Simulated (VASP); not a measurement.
Input of a VASP 6.6.1 run:

INCAR

```
SYSTEM = HfS2
PREC = Accurate
ENCUT = 520
EDIFF = 1E-6
ISMEAR = 0
SIGMA = 0.04
LREAL = .FALSE.
LASPH = .TRUE.
NELM = 100
ALGO = Fast
ISIF = 2
LWAVE = .FALSE.
LCHARG = .FALSE.
LDIPOL = .TRUE.
IDIPOL = 3
DIPOL = 0.5 0.5 0.406
GGA = RE
IVDW = 12
NBANDS = 18
```

Contents of KPOINTS:

```
regular mesh
0
G
  12 12 1
  0 0 0
```

File POSCAR:

```
HfS2
1.0
    3.5870035604      0.0000000000      0.0000000000
   -1.7935017802      3.1064362068      0.0000000000
    0.0000000000      0.0000000000     22.4800000000
S Hf
2 1
Direct
    0.3333333333      0.6666666667      0.3404691919
    0.6666666667      0.3333333333      0.4715843256
    0.0000000000      0.0000000000      0.4058942500
```

Potentials or basis: VASP PAW PBE potentials, release 64 (S, Hf_pv).

Command:

```sh
$ cat potpaw_PBE.64/S/POTCAR potpaw_PBE.64/Hf_pv/POTCAR > POTCAR
$ mpirun -np 1 vasp_std > vasp.out
```

Q: What does it give for the largest force?

A: 0.100 eV/Å.

Q: Predict the dispersion energy per atom.

A: -0.455 eV.

Q: Predict the band gap on the k mesh.

A: 1.15 eV, indirect (least direct gap 2.11 eV).

Forces on the atoms (eV/Å):
```
S    0.000  0.000  0.044
S    0.000  0.000 -0.100
Hf   0.000  0.000  0.056
```

Caveat: the PAW data sets were made with another functional, which shifts forces and pressure a little; spin-orbit coupling is left out, which moves the levels of the heavy elements.

Cost: the revPBE+D3(BJ) single point behind this (3 atoms in its input) took 1.7 min of wall time on one MPI rank of Intel Xeon Platinum 8559C (Emerald Rapids). The host was shared with other jobs.
